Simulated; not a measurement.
**What DFT gives for Cs₂PdBr₆**

```
Pd Cs Br
1.0
     0.00000    5.04704    5.04704
     5.04704    0.00000    5.04704
     5.04704    5.04704    0.00000
Pd Cs Br
1 2 6
Direct
  0.00000 0.00000 0.00000
  0.25000 0.25000 0.25000
  0.75000 0.75000 0.75000
  0.75000 0.25000 0.25000
  0.25000 0.75000 0.25000
  0.25000 0.75000 0.75000
  0.75000 0.25000 0.75000
  0.25000 0.25000 0.75000
  0.75000 0.75000 0.25000
```

Single point with PBE, no spin polarisation. Cutoff 420 eV, PAW datasets, 6×6×6 Γ-centred k mesh, fermi-dirac filling (width 0.1 eV).

Question: Is there a gap?

Answer: Counting bands on this mesh leaves a gap of 0.12 eV, but it is narrow, so a finer mesh and a narrower smearing would have to settle it.

Question: What do density and ELF say about some of the short contacts?

Answer: Pd–Br at 2.52 Å: least valence density 0.47 e/Å³ and ELF 0.32 there. Cs–Br at 3.57 Å: least valence density 0.08 e/Å³ and ELF 0.06 there. These are pseudo-fields; inside the PAW spheres they differ from the all-electron ones.

Question: Is the cell too large or too small?

Answer: The pressure is 4.1 GPa (compression positive), so with the atoms held at these fractions the cell would first expand.

Question: Which element gives electrons and which takes them?

Answer: Bader charges in e: Cs +0.80, Pd +0.60, Br -0.37. In the mean Cs gives up most and Br takes most.

Origin: a known structure type with other elements, at an estimated volume, so it need not be a known compound. Caveats: the gap is not wide against the smearing.

Time and hardware: the run behind this (9 atoms in its input) took 86 s of wall time on one thread (processor not recorded). The program was a development build.
